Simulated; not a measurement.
Put ZrSi7 in Fm-3m (No. 225): Zr on 4a; Si on 24d and 4b. This trial cell of ZrSi7 was written down by chemical analogy.

Level of theory: DFT PBE, scalar-relativistic, plane waves, PAW. Cutoff 420 eV, Γ-centred mesh, Gaussian smearing, no spin polarisation.

Energies over the elements count from the elements' standard structures at the same level, with no fitted energy shifts.

Task: Predict the relaxed structure.

Result:

Space group Fm-3m (No. 225). a = 7.887 Å, b = 7.887 Å, c = 7.887 Å, α = 90.00°, β = 90.00°, γ = 90.00°
| atom | site | symmetry | x | y | z |
| --- | --- | --- | --- | --- | --- |
| Zr | 4a | m-3m | 0.0000 | 0.0000 | 0.0000 |
| Si | 24d | m.mm | 0.0000 | 0.2500 | 0.7500 |
| Si | 4b | m-3m | 0.5000 | 0.0000 | 0.0000 |

Around Zr lie 12 Si at 2.79 Å; Si on a site of symmetry mmm has 10 Si at 2.79 Å and 2 Zr at 2.79 Å; Si on a site of symmetry m-3m is surrounded by 12 Si at 2.79 Å.

Task: And its energy and gap?

Result: The energy over the elements is +0.17 eV/atom and the gap on the 8×8×8 mesh of the 8-atom cell is 0 eV (a metal). It can't be a ground state, since the elements alone are lower.

The last run used Gaussian smearing of 0.10 eV. A structure relaxed within its symmetry needn't be a true minimum. Another cell of the same search, in P2_1, lies 174 meV/atom lower, so this cell isn't the stable form at this level.

Wall times, where recorded: PBE single point (8 atoms), 2.9 s on one thread; PBE cell relaxation (3 runs, 8 to 16 atoms), 2.7 to 66 s each on 1 to 4 threads. They ran on AMD EPYC 9R45 (Zen 5). The times give a sense of scale, and aren't a controlled comparison. The hosts were shared with other jobs. The program was a development build.
